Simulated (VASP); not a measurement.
# Nb (Pm-3m) in VASP: notebook

Runs on Nb. Level: PBE. Tasks: single point.

Program: VASP 6.6.1. These are calculated values, not measurements. Logs are shortened: lines on timing, memory, paths and dates and some standing lists are left out, and cuts for length are marked.

### 1 The crystal as given

It takes space group Pm-3m (No. 221, cubic). The conventional cell has a = 2.717 Å, b = 2.717 Å, c = 2.717 Å, α = 90.00°, β = 90.00°, γ = 90.00°. Nb (site symmetry m-3m) has 6 Nb at 2.72 Å as nearest neighbours.

This isn't the form of Nb at room conditions, which is bcc.

### 2 Single point, PBE

Contents of INCAR:

```
PREC = Accurate ; ENCUT = 520
EDIFF = 1E-6 ; ISMEAR = -1
SIGMA = 0.03 ; LREAL = F
LASPH = T ; NELM = 60
ALGO = Fast ; ISIF = 2
LWAVE = F ; LCHARG = T
GGA = PE ; LELF = T
LVHAR = T ; NBANDS = 12
```

Contents of KPOINTS:

```
Automatic mesh
0
Gamma
  13 13 13
```

Contents of POSCAR:

```
Nb
1.0
    2.7167583790      0.0000000000      0.0000000000
    0.0000000000      2.7167583790      0.0000000000
    0.0000000000      0.0000000000      2.7167583790
Nb
1
Direct
    0.0000000000      0.0000000000      0.0000000000
```

Potentials or basis: VASP PAW PBE potentials, release 64 (Nb_sv).

Started as:

```bash
$ cat potpaw_PBE.64/Nb_sv/POTCAR > POTCAR
$ mpirun -np 1 vasp_std > vasp.out
```

OUTCAR:

```text
PREC = Accurate
   ENCUT = 520
   EDIFF = 1E-6
   ISMEAR = -1
   LREAL = F
   LASPH = T
   NELM = 60
   ISIF = 2
   GGA = PE

 ion  position               nearest neighbor table
   1  0.000  0.000  0.000-

  LATTYP: Found a simple cubic cell.
 ALAT       =     2.7167583790

  Lattice vectors:

 A1 = (   2.7167583790,   0.0000000000,   0.0000000000)
 A2 = (   0.0000000000,   2.7167583790,   0.0000000000)
 A3 = (   0.0000000000,   0.0000000000,   2.7167583790)

Analysis of symmetry for initial positions (statically):
=====================================================================
 Subroutine PRICEL returns:
 Original cell was already a primitive cell.

 Routine SETGRP: Setting up the symmetry group for a
 simple cubic supercell.

 Subroutine GETGRP returns: Found 48 space group operations
 (whereof 48 operations were pure point group operations)
 out of a pool of 48 trial point group operations.

The static configuration has the point symmetry O_h .

Analysis of symmetry for dynamics (positions and initial velocities):
=====================================================================
 Subroutine PRICEL returns:
 Original cell was already a primitive cell.

 Routine SETGRP: Setting up the symmetry group for a
 simple cubic supercell.

 Subroutine GETGRP returns: Found 48 space group operations
 (whereof 48 operations were pure point group operations)
 out of a pool of 48 trial point group operations.

The dynamic configuration has the point symmetry O_h .

 Subroutine INISYM returns: Found 48 space group operations
 (whereof 48 operations are pure point group operations),
 and found     1 'primitive' translations

----------------------------------------------------------------------------------------

                                     Primitive cell

  volume of cell :      20.0518

  direct lattice vectors                    reciprocal lattice vectors
     2.716758379  0.000000000  0.000000000     0.368085733  0.000000000  0.000000000
     0.000000000  2.716758379  0.000000000     0.000000000  0.368085733  0.000000000
     0.000000000  0.000000000  2.716758379     0.000000000  0.000000000  0.368085733

  length of vectors
     2.716758379  2.716758379  2.716758379     0.368085733  0.368085733  0.368085733

  position of ions in fractional coordinates (direct lattice)
     0.000000000  0.000000000  0.000000000

  ion indices of the primitive-cell ions
   primitive index   ion index
                 1           1

----------------------------------------------------------------------------------------

 KPOINTS: Automatic mesh

Automatic generation of k-mesh.
 Grid dimensions read from file:
 generate k-points for:   13   13   13

 Generating k-lattice:

  Cartesian coordinates                     Fractional coordinates (reciprocal lattice)
     0.028314287  0.000000000  0.000000000     0.076923077  0.000000000  0.000000000
     0.000000000  0.028314287  0.000000000     0.000000000  0.076923077  0.000000000
     0.000000000  0.000000000  0.028314287     0.000000000  0.000000000  0.076923077

  Length of vectors
     0.028314287  0.028314287  0.028314287

  Shift w.r.t. Gamma in fractional coordinates (k-lattice)
     0.000000000  0.000000000  0.000000000

 Subroutine IBZKPT returns following result:
 ===========================================

 Found     84 irreducible k-points:

 Following reciprocal coordinates:
            Coordinates               Weight
  0.000000  0.000000  0.000000      1.000000
  0.076923  0.000000  0.000000      6.000000
  0.153846  0.000000  0.000000      6.000000
  0.230769  0.000000  0.000000      6.000000
  0.307692  0.000000  0.000000      6.000000
  0.384615  0.000000  0.000000      6.000000
[... 16 lines left out ...]
  0.307692  0.307692  0.000000     12.000000
  0.384615  0.307692  0.000000     24.000000
 [... further k-points ...]
   k-points           NKPTS =     84   k-points in BZ     NKDIM =     84   number of bands    NBANDS=     12
   number of dos      NEDOS =    301   number of ions     NIONS =      1
   total plane-waves  NPLWV =   8000
   dimension x,y,z NGX =    20 NGY =   20 NGZ =   20
   dimension x,y,z NGXF=    40 NGYF=   40 NGZF=   40
   ions per type =               1
   NGX,Y,Z   is equivalent  to a cutoff of  12.24, 12.24, 12.24 a.u.
   NGXF,Y,Z  is equivalent  to a cutoff of  24.48, 24.48, 24.48 a.u.
 SYSTEM =  unknown system
   PREC   = accura    normal or accurate (medium, high low for compatibility)
   ISTART =      0    job   : 0-new  1-cont  2-samecut
   ICHARG =      2    charge: 1-file 2-atom 10-const
   ISPIN  =      1    spin polarized calculation?
   LNONCOLLINEAR =      F non collinear calculations
   LSORBIT =      F    spin-orbit coupling
   LASPH  =      T    aspherical Exc in radial PAW
   ENCUT  =  520.0 eV  38.22 Ry    6.18 a.u.   5.05  5.05  5.05*2*pi/ulx,y,z
   NELM   =     60;   NELMIN=  2; NELMDL= -5     # of ELM steps
   EDIFF  = 0.1E-05   stopping-criterion for ELM
   LREAL  =      F    real-space projection
   EDIFFG = 0.1E-04   stopping-criterion for IOM
   NSW    =      0    number of steps for IOM
   IBRION =     -1    ionic relax: 0-MD 1-quasi-New 2-CG
   NFREE  =      0    steps in history (QN), initial steepest desc. (CG)
   ISIF   =      2    stress and relaxation
   ISYM   =      2    0-nonsym 1-usesym 2-fastsym
   POTIM  = 0.5000    time-step for ionic-motion
   TEBEG  =    0.0;   TEEND  =   0.0 temperature during run
   PSTRESS=    0.0 pullay stress
   NELECT =      13.0000    total number of electrons
   NUPDOWN=      -1.0000    fix difference up-down
   EMIN   =  10.00;   EMAX   =-10.00  energy-range for DOS
   EFERMI =   0.00;   METHOD = LEGACY
   ISMEAR =    -1;   SIGMA  =   0.03  broadening in eV -4-tet -1-fermi 0-gaus
   EFERMI_NEDOS =   21; number of points for ismear=-14 and -15
   IALGO  =     68    algorithm
   IMIX   =      4    mixing-type and parameters
     AMIX     =   0.40;   BMIX     =  1.00
     AMIX_MAG =   1.60;   BMIX_MAG =  1.00
  volume/ion in A,a.u.               =      20.05       135.32
  Fermi-wavevector in a.u.,A,eV,Ry     =   1.416897  2.677547 27.315015  2.007597
  Thomas-Fermi vector in A             =   2.538184
   LORBIT       =      0    0 simple, 1 ext, 2 COOP (PROOUT), +10 PAW based schemes
   GGA     = PE    functional components
   LHFCALC =     F    Hartree Fock is set to
   AEXX    =    0.0000 exact exchange contribution
   IVDW    =     0    specifies the selected vdW correction
   LEPSILON=     F    determine dielectric tensor
   LRPA    =     F    only Hartree local field effects (RPA)
 non-spin polarized calculation
 RMM-DIIS sequential band-by-band and
  energy-cutoff  :      520.00
  volume of cell :       20.05
 maximum number of plane-waves:       552
   NGX = 11   NGY = 11   NGZ = 11

 number of electron      12.9999998 magnetization

 Free energy of the ion-electron system (eV)
  ---------------------------------------------------
  ext. energy  EPLUGINS =         0.00000000
  ---------------------------------------------------
  free energy    TOTEN  =        -9.24265094 eV

  energy without entropy =       -9.24019222  energy(sigma->0) =       -9.24142158

 E-fermi :   9.8478     XC(G=0): -11.8377

 val. band max:        9.8370987754   @ k =   0.3846   0.0769   0.0000
 cond. band min:       9.8883266315   @ k =   0.3846   0.3077   0.2308
 fundamental gap:      0.0512278561
 Fermi energy:         9.8477651254

 k-point     1 :       0.0000    0.0000    0.0000
  band No.  band energies     occupation
      1     -44.8436      2.00000
      2     -20.1260      2.00000
      3     -20.1260      2.00000
      4     -20.1260      2.00000
      5       4.2355      2.00000
      6       7.0459      2.00000
      7       7.0459      2.00000
      8      14.9368      0.00000
      9      14.9368      0.00000
     10      14.9368      0.00000
     11      24.4707      0.00000
     12      24.4707      0.00000

 k-point     2 :       0.0769    0.0000    0.0000
  band No.  band energies     occupation
      1     -44.8330      2.00000
      2     -20.2161      2.00000
      3     -20.1184      2.00000
      4     -20.1184      2.00000
      5       4.4053      2.00000
      6       7.0912      2.00000
      7       7.2348      2.00000
      8      14.6721      0.00000
      9      14.6721      0.00000
     10      14.9552      0.00000
     11      23.6437      0.00000
     12      24.8308      0.00000

 k-point     3 :       0.1538    0.0000    0.0000
  band No.  band energies     occupation
      1     -44.8037      2.00000
      2     -20.4604      2.00000
      3     -20.0973      2.00000
      4     -20.0973      2.00000
      5       4.8609      2.00000
      6       7.2199      2.00000
      7       7.7940      2.00000
      8      14.0200      0.00000
      9      14.0201      0.00000
     10      15.0067      0.00000
     11      22.0276      0.00000
     12      25.7504      0.00000
[... 286 lines left out ...]
 k-point    23 :       0.3077    0.3077    0.0000
  band No.  band energies     occupation
      1     -44.5936      2.00000
      2     -21.0224      2.00000
      3     -20.9865      2.00000
      4     -19.9480      2.00000
      5       7.0854      2.00000
      6       8.1641      2.00000
      7      11.3414      0.00000
      8      12.2547      0.00000
      9      12.8024      0.00000
     10      13.0893      0.00000
     11      20.3215      0.00000
     12      23.1508      0.00000

 k-point    24 :       0.3846    0.3077    0.0000
  band No.  band energies     occupation
      1     -44.5570      2.00000
      2     -21.2682      2.00000
      3     -20.9658      2.00000
      4     -19.9223      2.00000
      5       6.9220      2.00000
      6       8.2396      2.00000
      7      11.7995      0.00000
      8      12.4297      0.00000
      9      13.0868      0.00000
     10      13.4291      0.00000
     11      19.5008      0.00000
     12      23.7296      0.00000

 [... further k-points ...]
[... 5 lines left out ...]
  --------------------------------------------------------------------------------------
  -------------------------------------------------------------------------------------
  Total       -0.0302652     -0.0302652     -0.0302652     -0.0000000     -0.0000000     -0.0000000
  in kB       -2.4182456     -2.4182456     -2.4182456     -0.0000000     -0.0000000     -0.0000000
  external PRESSURE =      -2.4182456 kB  Pullay stress =       0.0000000 kB

 VOLUME and BASIS-vectors are now :
 -----------------------------------------------------------------------------
  energy-cutoff  :      520.00
  volume of cell :       20.05
      direct lattice vectors                 reciprocal lattice vectors
     2.716758379  0.000000000  0.000000000     0.368085733  0.000000000  0.000000000
     0.000000000  2.716758379  0.000000000     0.000000000  0.368085733  0.000000000
     0.000000000  0.000000000  2.716758379     0.000000000  0.000000000  0.368085733

 POSITION                                       TOTAL-FORCE (eV/Angst)
 -----------------------------------------------------------------------------------
      0.00000      0.00000      0.00000         0.000000      0.000000      0.000000
 -----------------------------------------------------------------------------------
    total drift:                               -0.000000      0.000000      0.000000

  FREE ENERGIE OF THE ION-ELECTRON SYSTEM (eV)
  ---------------------------------------------------
  free  energy   TOTEN  =        -9.2426509403 eV

  energy  without entropy=       -9.2401922210  energy(sigma->0) =       -9.24142158
```

It took 14 s on 1 thread of Intel Xeon Platinum 8559C (Emerald Rapids), shared host; peak memory 0.13 GiB.

What came out:

* Free energy: -9.2427 eV
* Pressure: -0.2 GPa
* Band gap on the k mesh: none (metal or under the smearing width)

### 3 Single point, PBE (volume scaled by 1.02)

Contents of INCAR:

```
SYSTEM = Nb
ALGO     = Normal         ! electronic algorithm
EDIFF    = 1E-7           ! SCF threshold, eV
ENCUT    = 520            ! plane-wave cutoff, eV
GGA      = PE             ! functional
ISIF     = 2              ! what is computed and relaxed
ISMEAR   = -1             ! smearing method
LASPH    = .TRUE.         ! aspherical terms in the spheres
LCHARG   = .TRUE.         ! write CHGCAR
LELF     = .TRUE.         ! ELF
LREAL    = .FALSE.        ! projectors in reciprocal space
LVHAR    = .TRUE.       
LWAVE    = .FALSE.        ! write WAVECAR
NBANDS   = 12             ! bands
NELM     = 100            ! most SCF steps
PREC     = Accurate       ! precision mode
SIGMA    = 0.03           ! smearing width, eV
```

Contents of KPOINTS:

```
k-points
0
G
  13 13 13
  0 0 0
```

Contents of POSCAR:

```
Nb
1.0
    2.7347506807      0.0000000000      0.0000000000
    0.0000000000      2.7347506807      0.0000000000
    0.0000000000      0.0000000000      2.7347506807
Nb
1
Direct
    0.0000000000      0.0000000000      0.0000000000
```

Potentials or basis: VASP PAW PBE potentials, release 64 (Nb_sv).

Started as:

```bash
$ cat potpaw_PBE.64/Nb_sv/POTCAR > POTCAR
$ mpirun -np 1 vasp_std > vasp.out
```

Wall time 9.9 s (1 thread of Intel Xeon Platinum 8559C (Emerald Rapids), shared host); peak memory 0.13 GiB.

The run converged. Its results:

* Free energy: -9.2392 eV
* Pressure: -2.7 GPa
* Band gap on the k mesh: none (metal or under the smearing width)

Levels at points of the mesh, in eV from the Fermi level:
```tsv
k point	band 4	band 5	band 6	band 7	band 8	band 9	band 10	band 11
(0.00, 0.00, 0.00)	-30.03	-5.57	-2.73	-2.73	4.97	4.97	4.97	14.45
```
